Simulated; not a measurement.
# Structure optimisation: potassium, diamond

The calculation used an electronic-structure code, DFT, RPBE, plane waves (420 eV) with PAW, scalar-relativistic. (PAW data from PBE, frozen cores regenerated.)

k-point mesh 6×6×6, Fermi-Dirac smearing 0.1 eV, no spin polarisation. Cell and atoms relax.

Starting structure:

```
K
1.0
     0.00000    4.58340    4.58340
     4.58340    0.00000    4.58340
     4.58340    4.58340    0.00000
K
2
Direct
  0.12500 0.12500 0.12500
  0.87500 0.87500 0.87500
```

Question: What cell does the relaxation end in?

Answer: Fd-3m with a = 9.968 Å; 123.80 Å³ per atom against 96.29 at the start (28.6 %).

Question: How much energy does the relaxation gain?

Answer: 28.7 meV per atom.

Path of the relaxation (the plane waves are chosen anew near the end, which can shift the energy a little):

| step | E − E(final) (meV/atom) | V (Å³/atom) | P (GPa) | max force (eV/Å) |
| --- | --- | --- | --- | --- |
| 0 | 28.67 | 96.286 | 0.39 | 0.000 |
| 1 | 24.26 | 98.191 | 0.35 | 0.000 |
| 2 | 3.78 | 113.160 | 0.11 | 0.000 |
| 3 | 0.41 | 121.714 | 0.02 | 0.000 |
| 4 | 0.28 | 123.802 | 0.00 | 0.000 |
| 5 | 0.00 | 123.802 | 0.01 | 0.000 |

The RPBE relaxation behind this (2 atoms in its input) took 6.7 s of wall time on 2 threads of Arm Neoverse V1. The host was shared, and the program was a development build.
